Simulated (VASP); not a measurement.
LaTe:

```xyz
2
Lattice="0.0000 3.2150 3.2150 3.2150 0.0000 3.2150 3.2150 3.2150 0.0000" Properties=species:S:1:pos:R:3 pbc="T T T"
La    0.0000    0.0000    0.0000
Te    3.2150    3.2150    3.2150
```

The cell was built by a generator and needn't be a form met in nature.

```yaml
Program: VASP 6.6.1
Task: relaxation of cell and atoms
Functional: PBE
Potentials_or_basis: VASP PAW PBE potentials, release 64 (La, Te)
Cutoff: 600 eV
k_mesh: 20 × 20 × 20
Occupations: fermi-dirac, width 0.05 eV
Spin: no spin polarisation
```

At the start: pressure 1.5 GPa; volume 33.23 Å³/atom.

Task: Where does the relaxation end?

Result: Over 3 steps the energy falls by 3.8 meV/atom and the volume is 34.08 Å³/atom (+2.5 %); space group Fm-3m (No. 225, to 0.05 Å).

Step by step:
| step | energy change (eV) | largest force (eV/Å) | pressure (GPa) | volume (Å³) |
| --- | --- | --- | --- | --- |
| 1 | 0.0000 | 0.0000 | 1.46 | 66.46 |
| 2 | -0.0036 | 0.0000 | -0.98 | 69.43 |
| 3 | -0.0075 | 0.0000 | 0.01 | 68.16 |

Final structure:
```cif
data_structure
_symmetry_space_group_name_H-M 'P 1'
_symmetry_Int_Tables_number 1
_cell_length_a 4.5850
_cell_length_b 4.5850
_cell_length_c 4.5850
_cell_angle_alpha 60.000
_cell_angle_beta 60.000
_cell_angle_gamma 60.000
_cell_volume 68.16
loop_
_atom_site_label
_atom_site_type_symbol
_atom_site_fract_x
_atom_site_fract_y
_atom_site_fract_z
_atom_site_occupancy
La1 La 0.00000 0.00000 0.00000 1
Te1 Te 0.50000 0.50000 0.50000 1
```

Timing: the PBE cell relaxation behind this (2 atoms in its input) took 20 min on one MPI rank of Intel Xeon Platinum 8375C (Ice Lake). Command: `mpirun -np 1 vasp_std > vasp.out`. The host was shared with other jobs, which can slow a run.
